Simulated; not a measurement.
# TiSi4Mo: balancing the decomposition

The calculation used an electronic-structure code, DFT PBE, scalar-relativistic, plane waves, PAW. Settings: cutoff 420 eV, Γ-centred meshes spaced at most about 0.3 Å⁻¹, and about 0.25 Å⁻¹ or finer for metals (2π included), Gaussian smearing. No spin polarisation.

The zero of energy is the elements' standard structures at the same level; no fitted shifts are applied.

All energies are static (0 K, no zero-point motion).

A trial structure of TiSi4Mo (reached from: Ti/Mo ordered on a cell of Si2Mo; relaxed: space group Cmmm (No. 65), a = 4.574 Å, b = 8.022 Å, c = 4.543 Å) has a formation energy of -0.441 eV/atom. At its composition the lowest mixture among the elements and 14 reference phases computed alike (others may be missing) consists of these:

| phase | source | ΔE_f (eV/atom) |
| --- | --- | --- |
| Si2Mo (I4/mmm) | COD | -0.494 |
| TiSi2 (Cmcm) | Materials Project | -0.566 |

Question: Write the balanced decomposition and find its energy per atom, per formula unit and per mole of formula units.

Answer: Balancing Ti, Si and Mo gives TiSi4Mo → Si2Mo + TiSi2. The left side holds 6 atoms, and the products take 3/6 (Si2Mo) and 3/6 (TiSi2) of them. The mixture therefore lies at 3/6 × (-0.494) + 3/6 × (-0.566) = -0.530 eV/atom. The reaction energy is -0.530 − (-0.441) = -0.089 eV/atom. Times 6 atoms that is -0.534 eV per TiSi4Mo, and times 96.485 it is -52 kJ per mole of TiSi4Mo. Decomposition is downhill, so the trial structure is unstable against this mixture.
